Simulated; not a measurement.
**Zr3SiO8: zone-centre modes**

Theory: DFT PBE, scalar-relativistic, plane waves, PAW. Cutoff 420 eV, 6×6×4 k-points (Γ-centred), fixed occupations. No spin polarisation. Phonons by linear response, acoustic sum rule imposed.

Relaxed structure:
```
CELL_PARAMETERS angstrom
5.94748 0.00000 0.00000
-2.97374 5.15067 0.00000
0.00000 0.00000 10.14193
ATOMIC_POSITIONS crystal
Zr 0.66667 0.33333 0.95338
Zr 0.66667 0.33333 0.56616
Zr 0.33333 0.66667 0.41886
Si 0.33333 0.66667 0.06366
O 0.03177 0.51575 0.01116
O 0.40388 0.40416 0.49282
O 0.59584 0.99972 0.49282
O 0.48425 0.51602 0.01116
O 0.00028 0.59612 0.49282
O 0.66667 0.33333 0.76101
O 0.33333 0.66667 0.22501
O 0.48398 0.96823 0.01116
```

It was reached by relaxing an invented guess, and it needn't be the stable form of this composition. Modes under 40 cm⁻¹ are poorly fixed.

(1) Is this structure stable against zone-centre distortions?

(2) List the optical modes at Γ without the LO field (i marks imaginary ones).

## Answers

(1) Yes, at Γ: no optical mode is imaginary. Strains and other wave vectors aren't tested by this run.

(2)
```tsv
frequency (cm⁻¹)	degeneracy	IR intensity of the level ((D/Å)²/amu)
21	2	0.00
65	2	0.00
87	1	0.00
159	1	0.04
164	2	0.24
204	2	0.01
214	1	0.16
236	2	0.54
285	1	5.14
304	2	8.41
313	1	2.79
316	2	5.99
364	1	1.16
420	2	3.00
546	2	0.55
551	1	0.80
638	2	115.18
723	1	102.04
865	2	98.34
906	1	0.15
1001	1	2.68
1013	1	12.65
```

Cost: the PBE phonon run behind this took 22 min of wall time on 4 threads of Intel Xeon at 2.7 GHz, with a peak memory of 5.2 GiB. Command: `dft run input.yaml --threads 4 --pin off --max-ram 8192MiB --backend cpu --events-out ev --progress --plain --runs-dir out`. The host was shared with other jobs. The program was a development build.
